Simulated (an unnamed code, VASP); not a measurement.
ZrS2: VASP beside the unnamed code

The input INCAR:

```
  ALGO = Fast
  DIPOL = 0.5 0.5 0.627
  EDIFF = 1E-6
  ENCUT = 520
  GGA = PE
  IDIPOL = 3
  ISIF = 2
  ISMEAR = 0
  IVDW = 12
  LASPH = T
  LCHARG = F
  LDIPOL = T
  LREAL = F
  LWAVE = F
  NBANDS = 46
  NELM = 100
  PREC = Accurate
  SIGMA = 0.04
```

The input KPOINTS:

```
k-points
0
Gamma
  6 6 1
```

File POSCAR:

```
ZrS2
1.0
    0.0000000287      6.3192971877      0.0000000000
   -5.4726719130     -3.1596485690      0.0000000000
    0.0000000000      0.0000000000     23.9135491915
S Zr
6 3
Direct
    0.2346270988      0.8553600480      0.5644179643
    0.9064471492      0.1939442012      0.5644179643
    0.5732112520      0.5221241508      0.5644179643
    0.9047618333      0.5238094667      0.6884853726
    0.5714285000      0.8571428000      0.6887459490
    0.2380951667      0.1904761333      0.6889425198
    0.9051480929      0.8581105188      0.6288128701
    0.5704607812      0.1898946740      0.6288128701
    0.2386766260      0.5234232071      0.6288128701
```

Input for the unnamed code:

```yaml
crystal:
  lattice:
    - [2.87e-08, 6.3192971877, 0.0]
    - [-5.472671913, -3.159648569, 0.0]
    - [0.0, 0.0, 23.9135491915]
  atoms:
    - { symbol: S, position: [0.2346270988, 0.855360048, 0.5644179643] }
    - { symbol: S, position: [0.9064471492, 0.1939442012, 0.5644179643] }
    - { symbol: S, position: [0.573211252, 0.5221241508, 0.5644179643] }
    - { symbol: Zr, position: [0.9051480929, 0.8581105188, 0.6288128701] }
    - { symbol: Zr, position: [0.5704607812, 0.189894674, 0.6288128701] }
    - { symbol: Zr, position: [0.238676626, 0.5234232071, 0.6288128701] }
    - { symbol: S, position: [0.9047618333, 0.5238094667, 0.6884853726] }
    - { symbol: S, position: [0.5714285, 0.8571428, 0.688745949] }
    - { symbol: S, position: [0.2380951667, 0.1904761333, 0.6889425198] }
basis:
  ecutwfc: 420
kpoints:
  mp_grid: { grid: [6, 6, 1] }
hamiltonian:
  xc: pbe
  dispersion: d3bj
  pseudopotentials: { kind: paw, paw: { folder: soft_1 } }
scf:
  occupations: { method: gaussian, width: 0.04 }
  n_extra_bands: 9
  max_iter: 160
output:
  forces: true
  eigenvalues: true
efield:
  axis: 3
  dipole_correction: true
```

Alike in both runs: task single point; functional PBE; dispersion D3(BJ); k mesh 6 × 6 × 1; occupations gaussian, width 0.04 eV; no spin polarisation.

```csv
,VASP,unnamed code
version,VASP 6.6.1,unnamed code
potentials or method,"VASP PAW PBE potentials, release 64 (S, Zr_sv)","scalar-relativistic, plane waves, PAW"
plane-wave cutoff (eV),520,420
valence electrons in the cell,72,72
```

```tsv
	VASP	unnamed code	unnamed code less VASP
gap on the k mesh at the Fermi level (eV)	0.99	0.99	+0.002
least direct gap on the mesh (eV)	1.59	1.58	-0.003
rms of the force components (eV/Å)	0.375	0.375	-0.0002
```

With one functional, cell and mesh, what is left measures potentials, basis and numerics.

As with any semilocal functional, this PBE gap is likely too small.

Time and hardware:

|  | VASP | unnamed code |
| --- | --- | --- |
| wall time | not given | 6.4 s |
| run on | 1 core | 4 threads |
| processor | Intel Xeon 6975P-C (Granite Rapids) | Intel Xeon Platinum 8488C (Sapphire Rapids) |
| launch command | `mpirun -np 1 vasp_std > vasp.out` | `dft run input.yaml --threads 4 --pin off --max-ram 12288MiB --backend cpu --events-out ev --progress --plain --runs-dir out` |

Each run was timed once on a shared host, so it is rough. A run may also have computed things that aren't shown. The unnamed code was a development build. These times show the scale of the cost.
